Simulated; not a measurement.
**Structure search for Al3SiNO**

Method: DFT PBE, scalar-relativistic, plane waves, PAW. All cells share a 420 eV cutoff and Γ-centred k meshes spaced at most about 0.3 Å⁻¹ (about 0.25 or finer for metals, 2π included). Spin is collinear in cells that carry moments; the others ran without spin or lost their moments.

The zero of energy is the elements' standard structures at the same level (N₂, O₂ as molecules); no fitted shifts are applied.

Temperature and zero-point effects are left out. The comparison covers the computed candidates alone. The zero gap of R3m, P2/m at 14.8 Å³/atom may come from the functional, which often closes small gaps. The magnetic state reached may not be the lowest.

Invented guesses were relaxed alike, and ends that match in structure, energy and magnetic state were merged. ΔE counts from the first row. Coordination counts N or O atoms around Al and Si (for each partner element, those within 1.25 times its shortest distance or 1.15 times the sum of covalent radii, where it is the nearest in units of that sum or under 1.3; the shortest distance is added where it exceeds 1.18 times the sum of covalent radii; a slash parts the counts of unlike sites). The ends were matched against large subsets of the Crystallography Open Database and the Materials Project, so a missing match doesn't prove that a structure is unreported.

```tsv
#	reached from	type and space group	atoms	Å³/atom	coordination	ΔE (meV/atom)	gap on mesh (eV)	moments	in databases
1	DyGaFeCo3 type (P2/m)	P2/m (No. 10)	6	14.9	Al 2 from 3.2 Å/3, Si 2 from 3.3 Å	0	0.00	none	no match
2	ZrScMnNi3 type (R3m)	R3m (No. 160)	6	12.1	Al 3, Si 1	34	0.00	none	no match
3	DyGaFeCo3 type (P2/m), changed on relaxing	Pmmm (No. 47)	6	14.8	Al 2, Si 4 from 3.0 Å	443	0.00	none	no match
4	LaAlCuNi3 type (P2/m)	P2/m (No. 10)	6	14.8	Al 1/4 from 3.0 Å, Si 2	567	0.00	none	no match
5	LaMnAlNi3 type (P-6m2)	P-6m2 (No. 187)	6	15.1	Al 2, Si 3 from 3.5 Å	1076	0.00	parallel, 0.5 μB	no match
6	LaFeCuNi3 type (P-6m2)	P-6m2 (No. 187)	6	16.4	Al 2 from 2.2 Å, Si 3 from 3.5 Å	1409	0.00	parallel, 1.8 μB	no match
```

The lowest: Space group P2/m (No. 10), monoclinic, a = 5.315 Å, b = 2.828 Å, c = 6.493 Å, β = 114.0°. Around Al on a site of symmetry m lie 1 O at 1.69 Å, 2 N at 1.91 Å, 1 Al at 2.57 Å and 2 Si at 2.71 Å; Al on a site of symmetry 2/m has 2 Si at 2.66 Å and 2 Al at 2.83 Å; Si is surrounded by 6 Al at 2.66–2.71 Å and 2 Si at 2.83 Å; around N lie 4 Al at 1.91 Å; O has 2 Al at 1.69 Å. Its energy over the elements is −0.73 eV/atom. Whether it is stable depends on the other phases of the system, which aren't compared here. An observed structure of this formula, if there is one, may be missing.

```yaml
crystal:
  lattice:
    - [5.31533, 0.00000, 0.00000]
    - [0.00000, 2.82840, 0.00000]
    - [-2.67549, 0.00000, 5.93218]
  atoms:
    - { symbol: Al, position: [0.65145, 0.00000, 0.88865] }
    - { symbol: Al, position: [0.34855, 0.00000, 0.11135] }
    - { symbol: Al, position: [0.00000, 0.50000, 0.50000] }
    - { symbol: Si, position: [0.50000, 0.50000, 0.50000] }
    - { symbol: N, position: [0.50000, 0.50000, 0.00000] }
    - { symbol: O, position: [0.00000, 0.00000, 0.00000] }
```

The second: Space group R3m (No. 160), trigonal, a = 5.331 Å, c = 8.816 Å. Al has 1 O at 1.92 Å and 2 N at 2.09–2.17 Å; Si is surrounded by 1 O at 1.89 Å; N is surrounded by 6 Al at 2.09–2.17 Å and 1 O at 2.48 Å; O is surrounded by 1 Si at 1.89 Å, 3 Al at 1.92 Å and 1 N at 2.48 Å. The shortest distance is 1.69 Å (Al–O) in the first and 1.89 Å (Si–O) in the second. Cells relaxed within their symmetry can be saddle points. Some candidate types were left out of the draw beforehand, so a known form may be missing.
